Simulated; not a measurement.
The elements of this relaxed trial crystal are hidden behind letters.

```
lattice vectors (Å)
   4.1484    0.0000    0.0000
   0.0000    4.1484    0.0000
   0.0000    0.0000   11.7293
fractional positions
X 0.5000 0.0000 0.6385
X 0.0000 0.5000 0.8796
X 0.5000 0.0000 0.1204
X 0.0000 0.5000 0.3615
Z 0.5000 0.5000 0.5000
Q 0.0000 0.0000 0.7590
Q 0.5000 0.5000 0.0000
Q 0.0000 0.0000 0.2410
```

Theory: DFT PBE, scalar-relativistic, plane waves, PAW. Plane waves to 420 eV, a 10×10×4 mesh through Γ for the 8-atom cell and 0.10 eV Gaussian smearing; no spin polarisation.

| Quantity | Value |
| --- | --- |
| Space group | P-4m2 (No. 115) |
| Conventional cell | a = 4.148 Å, c = 11.729 Å |
| Volume per atom | 25.23 Å³ |
| Density | 5.14 g/cm³ |
| Energy over the elements | −0.28 eV/atom |
| Gap on the 10×10×4 mesh of the 8-atom cell | 0 eV (the bands meet within 0.015 eV) |

Energies are uncorrected and count from the elements' standard states at the same level.

Question: X is a p-block element of period 4, Z is a p-block element of period 5 and Q is a p-block element of period 4. Which elements are they?

Answer: X = Ga, Z = Sb, Q = As, so the formula is Ga4SbAs3. Density times volume gives a mean mass of 5.14 × 25.23/1.6605 = 78.1 u per atom, and this set has 78.2 u. Ga on its first site has 2 As at 2.51 Å and 2 Sb at 2.63 Å; Sb has 4 Ga at 2.63 Å; As on a site of symmetry 2mm has 4 Ga at 2.51 Å; 2 more sites not described. Other sets within the hints have nearly the same mass, so mass alone doesn't settle it; this one was computed.

Spin–orbit coupling, which can matter for Sb, is left out. The zero gap may come from the functional, which often closes small gaps. A structure relaxed within its symmetry needn't be a true minimum.

Wall times with 8 atoms in the input, where recorded: PBE single point, 22 s; PBE cell relaxation (2 runs), 1.8 to 9.5 min each. They ran on one thread of Intel Xeon at 2.5 GHz (Skylake/Cascade Lake). Launch command: `dft run input.yaml --threads 1 --pin off --max-ram 2560MiB --backend cpu --events-out ev --progress --plain --runs-dir out`. The times give a sense of scale, and aren't a controlled comparison. The hosts were shared, and the program was a development build.
